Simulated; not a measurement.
Computed with DFT PBE, scalar-relativistic, plane waves, PAW. Settings: cutoff 420 eV, Γ-centred meshes spaced at most about 0.3 Å⁻¹ (2π included), Gaussian smearing. Collinear spin in cells that started with moments and kept them past the coarse steps, no spin elsewhere.

All energies are static (0 K, no zero-point motion). All come from trial cells, and lower structures may exist.

Question: Which of these relaxed structures of ScAgC6N6 is the lowest in energy?
1.

```xyz
14
Lattice="5.4106 -5.4108 0.0000 5.4106 5.4108 0.0000 -5.3602 0.0000 6.0989" Properties=species:S:1:pos:R:3 pbc="T T T"
Sc    2.7305    0.0000    3.0494
Ag   -2.6801    0.0000    3.0494
C     8.1193    0.0000    0.2658
C     2.7305   -3.3934    3.0494
C    -0.6627    0.0000    3.0502
C    -2.6582    0.0000    5.8331
C     2.7305    3.3934    3.0494
C     6.1237    0.0000    3.0487
N     2.7415    0.0000    5.1887
N     2.7305   -2.2328    3.0494
N     0.4979    0.0000    3.0535
N     2.7196    0.0000    0.9102
N     2.7305    2.2328    3.0494
N     4.9631    0.0000    3.0454
```

2.

```xyz
14
Lattice="0.0000 5.5812 5.5812 5.5812 0.0000 5.5812 5.5812 5.5812 0.0000" Properties=species:S:1:pos:R:3 pbc="T T T"
Sc    5.5812    5.5812    5.5812
Ag    0.0000    0.0000    0.0000
C     2.2168    5.5812    5.5812
C     5.5812    2.2168    5.5812
C     5.5812    5.5812    2.2168
C     8.9456    5.5812    5.5812
C     5.5812    8.9456    5.5812
C     5.5812    5.5812    8.9456
N     3.3826    5.5812    5.5812
N     5.5812    3.3826    5.5812
N     5.5812    5.5812    3.3826
N     7.7797    5.5812    5.5812
N     5.5812    7.7797    5.5812
N     5.5812    5.5812    7.7797
```

Answer: 1. It has space group C2/m (No. 12); the next, 2, with space group Fm-3m (No. 225), lies 45 meV/atom higher. Largest moments: 1 no spin, 2 0.7 μB. The shortest distance is 1.16 Å (C–N) in the lowest and 1.17 Å (C–N) in the next. Even the lowest lies +0.33 eV/atom against the elements.

Another magnetic order may lie lower. Cells relaxed within their symmetry can be saddle points. The C2/m cell of ScAgC6N6 came from shaking the Fm-3m one. Some structure types and database cells were kept out of the candidates from the start, so a known form may be missing.

Cost: of two of the runs behind this (PBE cell relaxation; inputs of 14 atoms), the shorter needed 38 s of wall time and the longer 45 s, on one thread of AMD EPYC 9R14 (Zen 4). Launch command: `dft run input.yaml --threads 1 --pin off --max-ram 2560MiB --backend cpu --events-out ev --progress --plain --runs-dir out`. The hosts were shared, so the times are rough. The program was a development build.
